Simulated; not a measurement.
**SrSi (CsCl-type structure)**

Computed with an electronic-structure code (plane waves, PAW, 500 eV cutoff): r²SCAN, scalar-relativistic, no spin polarisation, 10×10×10 k-mesh, Gaussian smearing of 0.05 eV; PAW files: the program's generated set soft_2.

```
Sr Si
1.0
     3.81124    0.00000    0.00000
     0.00000    3.81124    0.00000
     0.00000    0.00000    3.81124
Sr Si
1 1
Direct
  0.00000 0.00000 0.00000
  0.50000 0.50000 0.50000
```

This is a trial structure; measured cells of the compound in the Crystallography Open Database are in space group Cmcm.

The cell has space group Pm-3m (read at 0.01 Å). In it the stress is -0.01, -0.01, -0.01, 0.00, 0.00, 0.00 GPa and the largest force component 0.000 eV/Å. Each change below starts from this cell, without further relaxation. Stress is in GPa, positive in compression, in the order xx, yy, zz, yz, xz, xy; energies are counted from the cell above and are free energies with the smearing's entropy, which match forces and stress in a metal.

Task: What happens when atom 2 (Si) is moved by 0.08 Å along z?

Result: The energy changes by 9.1 meV per cell, and the force on it along the shift is -0.226 eV/Å (−F/u = 2.82 eV/Å²). Stress: 0.05, 0.05, 0.06, 0.00, 0.00, 0.00.
```
atom  Fx (eV/Å)     Fy      Fz
 Sr1      0.000  0.000   0.226
 Si2      0.000  0.000  -0.226
```
In a harmonic crystal the energy would rise by −½F·u = ½ × 2.82 × 0.08² eV = 9.0 meV, which matches.

Task: What stress follows from an engineering strain of -1 % in xy, atoms carried along?

Result: 0.00, 0.00, -0.02, 0.00, 0.00, 0.28 GPa; the energy changes by 0.5 meV per cell.
The change of the stress over the strain gives a clamped-atom stiffness of about 28 GPa for this component.

Task: All atoms and the cell are disturbed at random:
```xyz
2
Lattice="3.7997 0.0295 0.0086 0.0295 3.8461 0.0093 0.0086 0.0093 3.8449" Properties=species:S:1:pos:R:3 pbc="T T T"
Sr    0.0596   -0.1394   -0.0388
Si    1.8592    2.0819    1.9702
```
Give the energy change, the stress and the forces.

Result: 140.4 meV per cell; stress 0.46, 0.12, 0.62, 0.45, -0.45, -1.33 GPa.
| atom | Fx (eV/Å) | Fy | Fz |
| --- | --- | --- | --- |
| Sr1 | -0.418 | 0.764 | 0.234 |
| Si2 | 0.418 | -0.764 | -0.234 |

Cost: 4 timed runs behind this (r2SCAN single point; inputs of 2 atoms) took 19 to 84 s of wall time each, on 2 threads of Arm Neoverse N1. Launch command: `dft run input.yaml --threads 2 --pin off --max-ram 2662MiB --backend cpu --events-out ev --progress --plain --runs-dir out`. The hosts were shared, so the times are rough. The program was a development build.
